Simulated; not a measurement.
Method: DFT PBE, scalar-relativistic, plane waves, PAW, and for the lanthanide a 4f-in-core norm-conserving potential. Settings: cutoff 770 eV, Γ-centred meshes spaced at most about 0.3 Å⁻¹, and about 0.25 Å⁻¹ or finer for metals (2π included), Gaussian smearing. No spin polarisation.

These are static total energies at zero pressure.

Task: Order these relaxed structures of Er2O by energy, lowest first, with the energy over the lowest of them.
A.

```
Er O
1.0
    -1.54913    1.54913    5.74835
     1.54913   -1.54913    5.74835
     1.54913    1.54913   -5.74835
Er O
2 1
Direct
  0.36809 0.36809 0.00000
  0.63191 0.63191 0.00000
  0.00000 0.00000 0.00000
```

B.

```
Er O
1.0
     3.65762    0.00000    0.00000
     0.00000    3.65762    0.00000
     0.00000    0.00000   11.74779
Er O
4 2
Direct
  0.00000 0.50000 0.85009
  0.50000 0.00000 0.35009
  0.50000 0.00000 0.64991
  0.00000 0.50000 0.14991
  0.00000 0.00000 0.75000
  0.00000 0.00000 0.25000
```

Result: B (0 meV/atom), A (551 meV/atom). Forms: B P4_2/mmc; A I4/mmm. Counting O atoms around Er (those within 1.25 times the shortest such distance or 1.15 times the sum of covalent radii, 1.27 where that leaves under three): B has Er 2; A has Er 4. Both come from invented guesses. The lowest form computed isn't among them: it has the anti-cadmium iodide type, space group P-3m1 (No. 164), 19.6 Å³/atom and lies 61 meV/atom below the best shown.

Cells relaxed within their symmetry can be saddle points. Some candidate types were left out of the draw beforehand, so a known form may be missing.

The lanthanide is trivalent by construction, without f bands, f moments or other valences.
